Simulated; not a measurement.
**Cr3Ge: settings compared**

The input file (plane waves):

```yaml
crystal:
  lattice:
    - [3.72481086, 0.0, 0.0]
    - [0.0, 3.72481086, 0.0]
    - [0.0, 0.0, 3.72481086]
  atoms:
    - { symbol: Ge, position: [0.0, 0.0, 0.0] }
    - { symbol: Cr, position: [0.0, 0.5, 0.5] }
    - { symbol: Cr, position: [0.5, 0.0, 0.5] }
    - { symbol: Cr, position: [0.5, 0.5, 0.0] }
  symmetry: { tolerance: 0.0003 }
kpoints:
  mp_grid: { grid: [5, 5, 5], shift: [0, 0, 0] }
magnetization:
  spin_polarized: false
scf:
  occupations: { method: fermi_dirac }
hamiltonian:
  pseudopotentials: { kind: paw }
  xc: r2scan
  hubbard:
    projectors: all-electron-ortho-atomic
    sites: [{ species: Cr, l: d, u_eff: 3.89 }]
basis:
  ecutwfc: 500
output:
  forces: true
  stress: true
  eigenvalues: true
relax:
  max_steps: 40
  cell: {}
```

Run with:

```bash
dft run input.yaml --threads 1 --pin off --max-ram 2560MiB --backend cpu --events-out ev --progress --plain --runs-dir out
```

Origin of the cell: a known structure type with other elements, at an estimated volume, so it need not be a known compound.

The smearing width isn't typed, so it takes its default of 0.1 eV.

Output of this run (shortened):

```
SCF iter   1: F=—  HF=-14438.103859 eV  Δρ=1.83e-1  dr2=1.51e1  dr2_τ=2.57e-1
SCF iter   2: F=—  HF=-14435.554501 eV  Δρ=5.44e-2  dr2=8.06e-1  dr2_τ=1.24e-1
SCF iter   3: F=—  HF=-14436.358592 eV  Δρ=4.00e-2  dr2=4.40e-1  dr2_τ=2.49e-2
SCF iter   4: F=—  HF=-14437.097752 eV  Δρ=1.86e-2  dr2=1.61e-1  dr2_τ=4.32e-3
SCF iter   5: F=—  HF=-14437.080858 eV  Δρ=5.68e-3  dr2=4.86e-3  dr2_τ=4.51e-4
[… 2 lines left out …]
SCF iter   8: F=—  HF=-14437.097143 eV  Δρ=7.10e-4  dr2=2.20e-4  dr2_τ=4.34e-6
SCF iter   9: F=—  HF=-14437.097204 eV  Δρ=3.59e-4  dr2=6.75e-5  dr2_τ=1.57e-6
SCF iter  10: F=—  HF=-14437.097210 eV  Δρ=6.13e-5  dr2=1.81e-6  dr2_τ=3.44e-8
SCF iter  11: F=—  HF=-14437.097210 eV  Δρ=1.65e-5  dr2=1.15e-7  dr2_τ=3.54e-9
SCF iter  12: F=-14437.097210 eV  HF=-14437.097210 eV  Δρ=3.50e-6  dr2=4.49e-9  dr2_τ=1.18e-10
relax step   1: F+E_penalty+E_count = -14437.097210 eV  Δ(F+E_penalty+E_count) = +0.000e0 eV  max|allowed force component| = 0.0 eV/Å  Δτ_max = 0.0000 Å  P = -4.337 GPa  Ω = 51.679 Å³  (12 SC […]
relax step   2: F+E_penalty+E_count = -14437.115232 eV  Δ(F+E_penalty+E_count) = -1.802e-2 eV  max|allowed force component| = 0.0 eV/Å  Δτ_max = 0.0000 Å  P = -0.391 GPa  Ω = 50.516 Å³  energ […]
relax step   3: F+E_penalty+E_count = -14437.115413 eV  Δ(F+E_penalty+E_count) = -1.806e-4 eV  max|allowed force component| = 0.0 eV/Å  Δτ_max = 0.0000 Å  P = +0.026 GPa  Ω = 50.404 Å³  energ […]
relax step   4: F+E_penalty+E_count = -14437.114930 eV  Δ(F+E_penalty+E_count) = +4.832e-4 eV  max|allowed force component| = 0.0 eV/Å  Δτ_max = 0.0000 Å  P = +0.015 GPa  Ω = 50.404 Å³  stress off target by 1.53e-2 GPa […]
SCF 4 converged in 8 iterations: F = -14437.114930 eV  dr2 = 1.04e-11
basis re-selected at this cell: Δ(F+E_penalty+E_count) = +4.832e-4 eV, ΔP = -0.010 GPa vs the last step (what re-selecting the basis moved, of the pressure what is left beyond the Pulay corre […]
SCF converged after 8 iterations
Free energy (F): -14437.114930 eV
Harris-Foulkes:  -14437.114930 eV  (|F-HF|=1.27e-11)
Internal energy: -14437.042794 eV  (E = F + TS)
E sigma→0 (E₀):  -14437.078862 eV
Entropy (-TS):   -0.072135 eV (-18.034 meV/atom)
Fermi energy:    17.557520 eV
--- Per-component energies (eV) ---
  E_band       = -585.024487
  E_kinetic    = 1143.981403
  E_local      = -5550.931472  (includes V_loc(G=0)·N_el)
  E_nonlocal   = 659.973308
  E_hartree    = 2432.805412
  E_xc         = -483.503294
  E_vxc        = -670.641707  (∫ρ·V_xc dr)
  E_hubbard    = 11.607292  (on-site DFT+U / exact-exchange correction)
  E_vhub       = -6.926909  (the Hubbard potential's part of the band-sum identity)
  E_paw        = -5642.989084  (= ΣΔE_a)
  E_vpaw       = -1067.798541  (= ΣTr[D̂ρ^β])
  E_aug_tail   = 0.000590  (compensation charges beyond the density's cutoff)
  E_vtau       = 41.707894  (kinetic-family band-sum trace: ∫τ·v_τ [+ j·A + Jᵃ·Aᵃ] dr)
  E_ewald      = -7006.084200
  E_core_change = -1.902748  (= ΣΔE_core)
  E_smearing   = -0.072135  (= −TS)
  Σ components = -14437.114930   (vs F -14437.114930, Δ=0.00e0)
--- Forces (eV/Å), atoms counted from 1 ---
  atom   1  Ge    -0.000000     0.000000     0.000000
  atom   2  Cr    -0.000000    -0.000000     0.000000
  atom   3  Cr     0.000000     0.000000     0.000000
  atom   4  Cr     0.000000     0.000000     0.000000
  max |Σ_I F_I| component: 0.0 eV/Å
--- Stress (GPa, compression-positive) ---
        0.015320      -0.000000      -0.000000
       -0.000000       0.015320      -0.000000
       -0.000000      -0.000000       0.015320
  P = ⅓ Tr σ = 0.0153 GPa (0.153 kbar)
Occupation matrices written to <dir>
--- Relaxed structure (3 steps of the walk, 3 accepted, 1 SCFs on fresh bases) ---
  F+E_penalty+E_count = -14437.114930 eV   max|allowed force component| = 0.0 eV/Å   (the final SCF, on the basis selected at the relaxed cell)
  cell:  # Å, volume = 50.4042 Å³
    - [3.693931, 0.0, 0.0]
    - [0.0, 3.693931, 0.0]
    - [0.0, 0.0, 3.693931]
  atoms:
    - { symbol: Ge, position: [0.0, 0.0, 0.0] }
    - { symbol: Cr, position: [0.0, 0.5, 0.5] }
    - { symbol: Cr, position: [0.5, 0.0, 0.5] }
    - { symbol: Cr, position: [0.5, 0.5, 0.0] }
```

The same input was run again with these changes:

1. `basis.ecutwfc` 500 → "800 eV"
2. `scf.initial_density.chi_scale` default → 0.0; `scf.mixing.preconditioner` default → ldos; `hamiltonian.dispersion` default → d4
3. `scf.occupations.method` fermi_dirac → gaussian; `scf.occupations.width` default → 0.2; `accuracy` default → high
4. `scf.mixing_beta` default → 400; `scf.max_iter` default → 100

```
 run            end  SCF iterations  volume (Å³/atom)  max force component (eV/Å)  moment (μB)  ΔE(σ→0) (meV/atom)
base      converged              32             12.60                       0.000            –                   0
   1      converged              31             12.60                       0.000            –               -1.66
   2      converged              32             12.49                       0.000            –                   –
   3      converged              31             12.60                       0.000            –               -0.08
   4  input refused               0                 –                           –            –                   –
```

Energies are compared only where functional, datasets, charge and starting cell are the same.

Caveats of the base run: no spin polarisation, so a magnetic state may lie lower; the k mesh is coarse if the cell is a metal; the relaxation held the start's symmetry, so the end may be a saddle point.

Run 3: wide smearing.

The base run ran for 42 s on 1 thread of AMD EPYC 7571 (shared host), peak memory 0.53 GiB, from the program's own first density.
